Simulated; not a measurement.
**SiC3 (R-3m) at 3 levels of theory**

One geometry, relaxed with PBE; plane waves with PAW potentials, scalar-relativistic. No spin polarisation. Gaps are the least over mesh and band path; pressure is positive in compression, and isn't given for hybrids.

```xyz
8
Lattice="2.8158 1.6257 3.3280 -2.8158 1.6257 3.3280 0.0000 -3.2514 3.3280" Properties=species:S:1:pos:R:3 pbc="T T T"
Si    0.0000    0.0000    6.2204
Si    0.0000    0.0000    3.7636
C     1.5859    0.9156    3.3318
C     1.5859   -0.9156    6.6521
C    -1.5859    0.9156    3.3318
C    -1.5859   -0.9156    6.6521
C     0.0000   -1.8313    3.3318
C     0.0000    1.8313    6.6521
```

```
level  cutoff (eV)  k mesh  gap (eV)  pressure (GPa)
  PBE          420   6×6×6      0.89             0.0
```

What comes out on the same cell with r2SCAN, HSE06?

```tsv
level	cutoff (eV)	k mesh	gap (eV)	pressure (GPa)
r2SCAN	500	6×6×6	1.00	-3.1
HSE06	420	6×6×6	1.48	-
```

It was reached by relaxing an invented guess, and it needn't be the stable form of this composition.

Time and hardware: 5 of the runs behind this (inputs of 8 atoms) needed 17 s to 22 min of wall time each (median 2.1 min), on one thread of Arm Neoverse V2. The hosts were shared, so the times are rough. The program was a development build.
